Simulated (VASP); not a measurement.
Input of a VASP 6.6.1 run:

Contents of INCAR:

```
  PREC = Accurate
  ENCUT = 600
  EDIFF = 1E-6
  ISMEAR = 0
  SIGMA = 0.01
  LREAL = F
  LASPH = T
  NELM = 100
  ALGO = Fast
  ISIF = 3
  LWAVE = F
  LCHARG = F
  GGA = PE
  IBRION = 2
  NSW = 80
  EDIFFG = -0.003
  PSTRESS = 700.0
```

KPOINTS

```
Automatic mesh
0
Gamma
  8 8 8
```

The input POSCAR:

```
MgO2
1.0
   -1.9997000000      1.9997000000      2.3729000000
    1.9997000000     -1.9997000000      2.3729000000
    1.9997000000      1.9997000000     -2.3729000000
Mg O
2 4
Direct
    0.2500000000      0.2500000000      0.0000000000
    0.7500000000      0.7500000000      0.0000000000
    0.6285000000      0.1285000000      0.7570000000
    0.3715000000      0.8715000000      0.2430000000
    0.1285000000      0.3715000000      0.5000000000
    0.8715000000      0.6285000000      0.5000000000
```

Potentials or basis: VASP PAW PBE potentials, release 64 (Mg, O).

Run with:

```sh
$ cat potpaw_PBE.64/Mg/POTCAR potpaw_PBE.64/O/POTCAR > POTCAR
$ mpirun -np 1 vasp_std > vasp.out
```

Estimate the space group after relaxing (to 0.05 Å).

I4/mcm (No. 140).

Estimate the relaxed cell.

a = 3.775 Å, b = 3.775 Å, c = 3.775 Å, α = 114.58°, β = 114.58°, γ = 99.68°.

What does it give for the band gap on the k mesh?

3.47 eV, indirect (least direct gap 4.40 eV).

Step by step:
```
step  energy change (eV)  largest force (eV/Å)  pressure (GPa)  volume (Å³)
   1              0.0000                1.3021           98.52        37.96
   2             -2.5845                2.0331           40.86        44.48
   3             -1.4124                0.1331           69.78        40.54
   4             -1.3803                0.0961           70.46        40.47
   5             -1.3578                0.0702           70.96        40.42
   6             -1.4122                0.1525           69.59        40.54
   7             -1.3846                0.0386           70.27        40.48
   8             -1.4176                0.0259           69.68        40.55
   9             -1.4073                0.0052           69.89        40.53
  10             -1.4068                0.0038           69.91        40.53
  11             -1.4009                0.0023           70.04        40.51
```

Caveat: the cell is relaxed towards a set pressure, so the enthalpy falls and the energy may rise. A k mesh can miss the band edges.

Time and hardware: the PBE cell relaxation behind this (6 atoms in its input) took 3.1 min (wall time) on one MPI rank of Intel Xeon Platinum 8559C (Emerald Rapids). The host was shared, so the time is rough.
